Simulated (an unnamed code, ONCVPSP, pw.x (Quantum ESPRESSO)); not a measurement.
**pw.x on sc Be: one setting changed**

Potential: optimised norm-conserving Vanderbilt (ONCV), ONCVPSP 4.0.1.1 (patched build), PBE; core [He], reference 2s1.75; waves: 2s: rc 1.60 bohr, ncon 3, nbas 6, qcut 4.2 1/bohr, 2 projectors, debl 3.8 Ha; p scattering state at 0.41 Ha: rc 1.35 bohr, ncon 4, nbas 8, qcut 5.9 1/bohr, 2 projectors, debl 3.1 Ha; d scattering state at 0.12 Ha: rc 1.70 bohr, ncon 5, nbas 8, qcut 5.8 1/bohr, 2 projectors, debl 0.4 Ha; local part: polynomial inside 1.05 bohr (lpopt 1, dvloc0 -1 Ha); core correction: Teter function, fcfact 3.25, rcfact 1.55.

The reference run (k-mesh 15³, cutoffs 50/200 Ry, Fermi–Dirac 0.01 Ry, mixing_beta 0.4, conv_thr 1e-9, no spin) gives 0.23 GPa at 10.138 Å³/atom, where all-electron LAPW gives 0.95 GPa. This run, with its own iteration cap, changes smearing to fermi, a wrong or extreme entry chosen on purpose.

```
&control
  calculation='scf', prefix='x', pseudo_dir='./', outdir='./tmp', tstress=.true., disk_io='none'
/
&system
  ibrav=0, nat=1, ntyp=1, ecutwfc=50, ecutrho=200, nbnd=8,
  occupations='smearing', smearing='fermi', degauss=0.01
/
&electrons
  conv_thr=1e-09, mixing_beta=0.4, electron_maxstep=70
/
ATOMIC_SPECIES
Be 1.0 Be.UPF
CELL_PARAMETERS angstrom
  2.16429985 0.00000000 0.00000000
  0.00000000 2.16429985 0.00000000
  0.00000000 0.00000000 2.16429985
ATOMIC_POSITIONS crystal
Be 0.0000 0.0000 0.0000
K_POINTS automatic
15 15 15 0 0 0
```

```bash
pw.x < Be.scf.in > Be.scf.out
```

Problem. How does the run end?

Solution. It stops with "set_occupations: smearing fermi unknown".

```
Error in routine  set_occupations (1):
      smearing fermi unknown
```

One of the runs behind this, made with ONCVPSP, took 4.1 s of wall time on one thread of Arm Neoverse N1. Launch command: `oncvpsp.x < Be.dat > Be.out`. The host was shared, so the time is rough. The version of Quantum ESPRESSO was 7.5.
